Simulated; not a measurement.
An input:

```yaml
crystal:
  lattice:
    - [5.3636723262, 0.0, 0.0]
    - [0.0, 5.3636723262, 0.0]
    - [0.0, 0.0, 5.3636723262]
  atoms:
    - { symbol: Nb, position: [0.0, 1.0, 1.0] }
    - { symbol: Nb, position: [0.5, 0.5, 0.5] }
    - { symbol: Nb, position: [0.25, 1.0, 0.5] }
    - { symbol: Nb, position: [0.75, 1.0, 0.5] }
    - { symbol: Nb, position: [0.5, 0.25, 1.0] }
    - { symbol: Nb, position: [0.5, 0.75, 0.0] }
    - { symbol: Nb, position: [1.0, 0.5, 0.25] }
    - { symbol: Nb, position: [1.0, 0.5, 0.75] }
hamiltonian:
  xc: blyp
  pseudopotentials:
    kind: paw
    paw:
      Nb: "pseudopotentials/Nb.paw"
basis:
  ecutwfc: 420
  fft_grid_basis: typed
kpoints:
  mp_grid: { grid: [6, 6, 6], shift: [0, 0, 0] }
magnetization:
  spin_polarized: false
scf:
  occupations: { method: fermi_dirac, width: 0.1 }
```

and its output:

```
Engine: dft, aarch64-unknown-linux-gnu
Pseudopotentials: kind: paw
Pseudopotential: Nb, paw, valence charge 13, recommended cutoff 420 eV (normal) 
Functional definition: BLYP
  parameter beta = 0.0042
  parameter a = 0.04918
  parameter b = 0.132
  parameter c = 0.2533
  parameter d = 0.349
  exchange = b88_x(beta = beta)
  correlation = lyp_c(a = a, b = b, c = c, d = d)
Crystal: 8 atoms, lattice volume = 154.307 Å³
Basis set: ecut = 420 eV, 2969 PW (Γ), exchange–correlation on 72×72×72 points (8 copies of the dense FFT grid, shifted against one another)
Bands: 63, of which v1, the nominal top of the filled ones, is band 52 counted from 1 (51 counted from 0)
Symmetry: 48 space group operations
Space group: Pm-3n (ITA 223), of the structure as read, at distance tolerance 5.4e-5 Å
k-points: 20 of 216
Non-local potential: Nb, projectors of the file, l = 0: 3, l = 1: 2, l = 2: 2, l = 3: 1
PAW form: soft (Blöchl's): semilocal exchange-correlation on the pseudo side does not see the compensation charge
PAW frozen core: Nb, regenerated for the run's functional, and the local potential with it (the file was generated under x = pbe(κ = 0.804, μ = 0.2195149727645171), c = pbe(β = 0.06672455060314922))
PAW one-centre angular grid: Nb, 590 points (default); XC on 64 Gauss nodes
Initial density: superposition of atomic densities (neutral atoms: chi_scale 0, normalization atom), corrected by the library's trained network
Initial wavefunctions: pseudopotential atomic-orbital guess
Functional: x = b88, c = lyp
SCF iter   1: F=—  HF=-36520.331270 eV  |F-HF|=—  |Δ(HF+E_count)|=         —  Δρ=9.14e-3  dr2=1.59e-1  ethr=1.77e-3  ⟨swp⟩=5.4  Hψ=4748  notcnv=0
SCF iter   2: F=—  HF=-36520.301613 eV  |F-HF|=—  |Δ(HF+E_count)|=   2.97e-2  Δρ=4.97e-3  dr2=4.44e-2  ethr=1.53e-4  ⟨swp⟩=2.0  Hψ=1855  notcnv=0
SCF iter   3: F=—  HF=-36520.293501 eV  |F-HF|=—  |Δ(HF+E_count)|=   8.11e-3  Δρ=9.70e-4  dr2=1.24e-3  ethr=4.27e-5  ⟨swp⟩=3.0  Hψ=2551  notcnv=0
SCF iter   4: F=—  HF=-36520.293888 eV  |F-HF|=—  |Δ(HF+E_count)|=   3.87e-4  Δρ=1.41e-4  dr2=2.68e-5  ethr=1.19e-6  ⟨swp⟩=2.1  Hψ=1787  notcnv=0
SCF iter   5: F=—  HF=-36520.294034 eV  |F-HF|=—  |Δ(HF+E_count)|=   1.46e-4  Δρ=3.24e-5  dr2=1.28e-6  ethr=2.58e-8  ⟨swp⟩=2.0  Hψ=2318  notcnv=0
SCF iter   6: F=—  HF=-36520.294035 eV  |F-HF|=—  |Δ(HF+E_count)|=   1.14e-6  Δρ=8.34e-6  dr2=1.19e-7  ethr=9.62e-11  ⟨swp⟩=3.0  Hψ=2521  notcnv=0
SCF iter   7: F=-36520.294035 eV  HF=-36520.294035 eV  |F-HF|=1.54e-9  |Δ(HF+E_count)|=   4.33e-8  Δρ=1.41e-6  dr2=2.17e-9  ethr=9.62e-11  ⟨swp⟩=2.0  Hψ=2390  notcnv=0
SCF 1 converged in 7 iterations: F = -36520.294035 eV  dr2 = 2.17e-9
SCF converged after 7 iterations
Free energy (F): -36520.294035 eV
Harris-Foulkes:  -36520.294035 eV  (|F-HF|=1.54e-9)
Internal energy: -36519.885471 eV  (E = F + TS)
E sigma→0 (E₀):  -36520.089753 eV
Entropy (-TS):   -0.408564 eV (-51.070 meV/atom)
Fermi energy:    17.021966 eV
--- Per-component energies (eV) ---
  E_band       = -636.796412
  E_kinetic    = 3152.248537
  E_local      = -5939.877975  (includes V_loc(G=0)·N_el)
  E_nonlocal   = 962.023853
  E_hartree    = 1857.032607
  E_xc         = -1376.206431
  E_vxc        = -1665.905704  (∫ρ·V_xc dr)
  E_paw        = -24716.107213  (= ΣΔE_a)
  E_vpaw       = -859.351435  (= ΣTr[D̂ρ^β])
  E_aug_tail   = 0.000078  (compensation charges beyond the density's cutoff)
  E_ewald      = -10459.693356
  E_core_change = 0.694428  (= ΣΔE_core)
  E_smearing   = -0.408564  (= −TS)
  E_closure    = -0.000000  (closes the sum)
  Σ components = -36520.294035   (vs F -36520.294035, Δ=0.00e0)
```

Launched by

```sh
dft run input.yaml --threads 4 --pin off --max-ram 8192MiB --backend cpu --events-out ev --progress --plain --runs-dir out
```

On 4 threads of Arm Neoverse V1 (shared host) this took about 2.6 s of wall time and 9.7 s of CPU time, with 0.56 GiB at the peak.
